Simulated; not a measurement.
The elements of this relaxed trial crystal are hidden behind letters.

```
lattice vectors (Å)
   2.9339    0.0000    0.0000
   0.0000    2.9339    0.0000
   0.0000    0.0000    6.5334
fractional positions
X 0.0000 0.0000 0.2583
X 0.0000 0.0000 0.7417
X 0.5000 0.5000 0.0000
Z 0.5000 0.5000 0.5000
```

Level of theory: DFT PBE, scalar-relativistic, plane waves, PAW. The final run on the 4-atom cell used 420 eV, a Γ-centred 16×16×8 mesh, 0.10 eV smearing and no spin polarisation.

| Quantity | Value |
| --- | --- |
| Space group | P4/mmm (No. 123) |
| Conventional cell | a = 2.934 Å, c = 6.533 Å |
| Volume per atom | 14.06 Å³ |
| Density | 8.42 g/cm³ |
| Energy over the elements | +0.38 eV/atom |
| Gap on the 16×16×8 mesh of the 4-atom cell | 0 eV (a metal) |

Energies are uncorrected and count from the elements' standard states at the same level.

Question: X is a p-block element of period 3 and Z is a d-block element of period 6. Which elements are they?

Answer: X = P, Z = Ir, so the formula is P3Ir. Density times volume gives a mean mass of 8.42 × 14.06/1.6605 = 71.3 u per atom, and this set has 71.3 u. P on a site of symmetry 4mm is surrounded by 4 Ir at 2.61 Å, 4 P at 2.67 Å, 4 P at 2.93 Å, 1 P at 3.16 Å and 1 P at 3.37 Å; P on a site of symmetry 4/mmm is surrounded by 8 P at 2.67 Å, 4 P at 2.93 Å and 2 Ir at 3.27 Å; around Ir lie 8 P at 2.61 Å, 4 Ir at 2.93 Å and 2 P at 3.27 Å. Other sets within the hints have nearly the same mass, so mass alone doesn't settle it; this one was computed.

These runs have no spin–orbit coupling, which can matter for Ir. Symmetry constrained the relaxation, so the result can be a saddle point.

Wall-clock times with 4 atoms in the input, where recorded: PBE single point (2 runs), 2 to 7.4 s each; PBE cell relaxation (3 runs), 18 to 76 s each. They ran on one thread of Arm Neoverse V1. Launch command: `dft run input.yaml --threads 1 --pin off --max-ram 2560MiB --backend cpu --events-out ev --progress --plain --runs-dir out`. The times give a sense of scale, and aren't a controlled comparison. The hosts were shared, and the program was a development build.
